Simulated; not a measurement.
## H started on a P site in chalcopyrite CdSiP2, 64 atoms, charge +2

All numbers come from an electronic-structure code (PAW, plane waves, no spin–orbit coupling) at the single k point (¼, ¼, ¼) without its symmetry partners. The atoms were relaxed with PBEsol in a fixed cell; other functionals are single points on those atoms unless said otherwise. The valence top and gap of the host come from its small cell on a dense mesh, with the band extrema sought between the mesh points, lined up by the mean potential, PBEsol gap 1.24 eV, HSE06 gap 2.00 eV. The charge correction uses an assumed dielectric constant of 10.

Cell: a = 11.289 Å, b = 11.289 Å, c = 10.501 Å, α = 90.00°, β = 90.00°, γ = 90.00°.

Nearest atoms after relaxation, from the placed atom (for vacancies from the middle of the vacant sites): Si at 1.52 Å, P at 2.99 Å, P at 3.11 Å, P at 3.13 Å, Cd at 3.22 Å, Si at 3.32 Å, Cd at 3.42 Å.

Chemical potentials μ are those of reference phases of the elements at zero temperature by the same functional (the usual solids, diamond for C, grey Sn, and the molecules H2, N2, O2, F2, Cl2, Br2 and S8).

```
functional  E(defect) − E(host) − Σ nμ + q·E_VBM (eV)  monopole (eV)  alignment (eV)  formation energy at E_F = VBM (eV)  moment (μB)            wall time, shared host
    PBEsol                                       1.42           0.74           -0.51                                1.65  0 (no spin)  8 s on NVIDIA GB200 (relaxation)
     HSE06                                       0.77           0.74           -0.49                                1.02  0 (no spin)              20 s on NVIDIA GB200
```

HSE06 one-electron levels near the gap (the ten most localised at most), from the host's valence top, not corrected for the charge's images:

```
level (eV)  spin  filling  atoms sharing it  element of the atom with most weight
     -0.28  both     2.00              39.9                                spread
     -0.21  both     2.00              30.7                                spread
     -0.12  both     2.00              36.7                                spread
      1.68  both     0.00               8.7                                    Si
```

All elements are taken at their own reference at once; growth conditions shift these energies, within the limits that competing phases set.

One k point and a cell of this size can leave errors of several tenths of an eV in such numbers.
